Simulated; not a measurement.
# Lu and Al on the sites of rock salt: ordering energies of Lu3AlN4

Method: DFT PBE, scalar-relativistic, plane waves, PAW. All cells share a 420 eV cutoff and Γ-centred k meshes spaced about 0.3 Å⁻¹ or finer (0.25 for metals, 2π included). No spin polarisation.

These are static total energies at zero pressure. Each row is a relaxed arrangement of Lu and Al on shared sites of the rock salt type. The column n gives the unlike atoms among the 12 nearest shared sites, averaged over those sites; energies count from the lowest row.

```tsv
row	space group	source	atoms	n (of 12)	V (Å³/atom)	gap on mesh (eV)	ΔE (meV/atom)
1	R-3m (No. 166)	invented	8	3.00	12.28	0.20	0
2	P4/mmm (No. 123)	invented	8	4.00	12.56	0.09	53
3	Pmm2 (No. 25)	invented	8	5.00	12.56	0.38	?
4	Pm-3m (No. 221)	invented	8	6.00	12.61	0	101
5	I4/mmm (No. 139)	invented	8	6.00	12.52	0.34	71
```

The cell of row 3:

```cif
data_structure
_symmetry_space_group_name_H-M 'P 1'
_symmetry_Int_Tables_number 1
_cell_length_a 3.2451
_cell_length_b 6.4760
_cell_length_c 4.7826
_cell_angle_alpha 90.000
_cell_angle_beta 90.000
_cell_angle_gamma 90.000
_cell_volume 100.51
loop_
_atom_site_label
_atom_site_type_symbol
_atom_site_fract_x
_atom_site_fract_y
_atom_site_fract_z
_atom_site_occupancy
Lu1 Lu 0.00000 0.50000 0.74257 1
Lu2 Lu 0.50000 0.24257 0.24131 1
Lu3 Lu 0.50000 0.75743 0.24131 1
Al1 Al 0.00000 0.00000 0.70750 1
N1 N 0.00000 0.00000 0.29936 1
N2 N 0.00000 0.50000 0.25500 1
N3 N 0.50000 0.22874 0.75648 1
N4 N 0.50000 0.77126 0.75648 1
```

Q: Fit ΔE against n, as a model with nearest pairs alone would have it, and estimate the missing value.

A: Over the 4 rows the mean n is 4.7500 and the mean energy is 56.2 meV/atom. The sums of products of deviations are S_xx = 6.75 and S_xy = 175.2, so the slope is 175.2/6.75 = 25.96 (r = 0.92, rms misfit 15 meV/atom). At 5.00 the line gives 56.2 + (25.96) × (5.00 − 4.7500) = 63 meV/atom. The computed value is 36 meV/atom, so the line is off by +27 meV/atom, more than the largest miss among the fitted rows (18 meV/atom). Series like this were kept mostly where the rows, the open one included, follow a line; many others don't. The slope is positive: unlike neighbours cost energy, so like atoms tend to gather.

Kohn–Sham gaps at this level usually fall short of measured ones. The zero gap of Pm-3m may come from the functional, which often closes small gaps, or the cell may be a true semimetal. Only small cells were tried; in real samples the shared sites are often disordered. Some types were kept out of the candidates beforehand, so the set may lack a known form.

Time and hardware: 10 of the runs behind this (PBE cell relaxation; inputs of 8 atoms) took 26 s to 7.6 min of wall time each (median 1.7 min), on one thread of AMD EPYC 7R43 (Zen 3). Launch command: `dft run input.yaml --threads 1 --pin off --max-ram 2560MiB --backend cpu --events-out ev --progress --plain --runs-dir out`. The hosts were shared, so the times are rough. The program was a development build.
